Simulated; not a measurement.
## Structure optimisation: magnesium, dhcp

The calculation used DFT, r2SCAN, plane waves (500 eV) with PAW, scalar-relativistic. (PAW data from PBE, frozen cores regenerated.)

k-point mesh 11×11×3, Fermi-Dirac smearing 0.1 eV, no spin polarisation. Cell and atoms relax.

Starting structure:

```
CELL_PARAMETERS angstrom
3.20305 0.00000 0.00000
-1.60153 2.77392 0.00000
0.00000 0.00000 10.46117
ATOMIC_POSITIONS crystal
Mg 0.00000 0.00000 0.00000
Mg 0.00000 0.00000 0.50000
Mg 0.33333 0.66667 0.25000
Mg 0.66667 0.33333 0.75000
```

What cell does the relaxation end in?

P6_3/mmc with a = 3.180 Å, c = 10.336 Å (c/a = 3.250); 22.63 Å³ per atom against 23.24 at the start (-2.6 %).

How much energy does the relaxation gain?

2.0 meV per atom.

Path of the relaxation (the plane waves are chosen anew near the end, which can shift the energy a little):

| step | E − E(final) (meV/atom) | V (Å³/atom) | P (GPa) | max force (eV/Å) |
| --- | --- | --- | --- | --- |
| 0 | 1.99 | 23.237 | -0.99 | 0.000 |
| 1 | -0.08 | 22.683 | -0.09 | 0.000 |
| 2 | -0.11 | 22.626 | 0.00 | 0.000 |
| 3 | 0.00 | 22.626 | 0.01 | 0.000 |

The r2SCAN relaxation behind this (4 atoms in its input) took 40 s of wall time on one thread of Intel Xeon Platinum 8259CL (Skylake/Cascade Lake). The command was `dft run input.yaml --threads 1 --pin off --max-ram 3584MiB --backend cpu --events-out ev --progress --plain --runs-dir out`. The host was shared with other jobs. The program was a development build.
